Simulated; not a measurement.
The calculation used DFT PBE, scalar-relativistic, plane waves, PAW. All cells share a 420 eV cutoff and Γ-centred k meshes spaced at most about 0.3 Å⁻¹ (about 0.25 or finer for metals, 2π included). Spin is collinear.

These are static total energies at zero pressure.

Two relaxed structures of VCoC₆N₆:

1. (parallel moments up to 1.4 μB)

```
V Co C N
1.0
     0.00000    5.06574    5.06574
     5.06574    0.00000    5.06574
     5.06574    5.06574    0.00000
V Co C N
1 1 6 6
Cartesian
  5.0657 5.0657 5.0657
  0.0000 0.0000 0.0000
  1.8698 5.0657 5.0657
  5.0657 1.8698 5.0657
  5.0657 5.0657 1.8698
  8.2617 5.0657 5.0657
  5.0657 8.2617 5.0657
  5.0657 5.0657 8.2617
  3.0365 5.0657 5.0657
  5.0657 3.0365 5.0657
  5.0657 5.0657 3.0365
  7.0950 5.0657 5.0657
  5.0657 7.0950 5.0657
  5.0657 5.0657 7.0950
```

2. (parallel moments up to 1.3 μB)

```
V Co C N
1.0
     0.00000    5.13271    5.13271
     5.13271    0.00000    5.13271
     5.13271    5.13271    0.00000
V Co C N
1 1 6 6
Cartesian
  0.0000 0.0000 0.0000
  5.1327 5.1327 5.1327
  2.0966 5.1327 5.1327
  5.1327 2.0966 5.1327
  5.1327 5.1327 2.0966
  8.1689 5.1327 5.1327
  5.1327 8.1689 5.1327
  5.1327 5.1327 8.1689
  3.2622 5.1327 5.1327
  5.1327 3.2622 5.1327
  5.1327 5.1327 3.2622
  7.0032 5.1327 5.1327
  5.1327 7.0032 5.1327
  5.1327 5.1327 7.0032
```

Question: Which arrangement of the elements on these sites is preferred, and by what margin?

Answer: Cell 1 is lower, by 222 meV/atom. The two share one framework of sites and differ in which element sits where. Cell 1 has space group Fm-3m (No. 225), 18.6 Å³/atom and no gap on its mesh; cell 2 has space group Fm-3m (No. 225), 19.3 Å³/atom and no gap. The shortest distance is 1.17 Å (C–N) in cell 1 and 1.17 Å (C–N) in cell 2. The denser one is the lower, and pressure would at first widen the difference. Even the lower one lies +0.15 eV/atom against the reference forms of the elements (uncorrected), so neither is stable at this level. In cell 1, around V lie 6 N at 2.03 Å; around Co lie 6 C at 1.87 Å; C is surrounded by 1 N at 1.17 Å and 1 Co at 1.87 Å; N has 1 C at 1.17 Å and 1 V at 2.03 Å. In cell 2, V has 6 C at 2.10 Å; Co is surrounded by 6 N at 1.87 Å; C is surrounded by 1 N at 1.17 Å and 1 V at 2.10 Å; around N lie 1 C at 1.17 Å and 1 Co at 1.87 Å. Both come from invented guesses.

In such compounds of Co and V a zero gap at this level may well be an artefact, since no Hubbard U is applied. The magnetic state reached may not be the lowest. Cells relaxed within their symmetry can be saddle points.
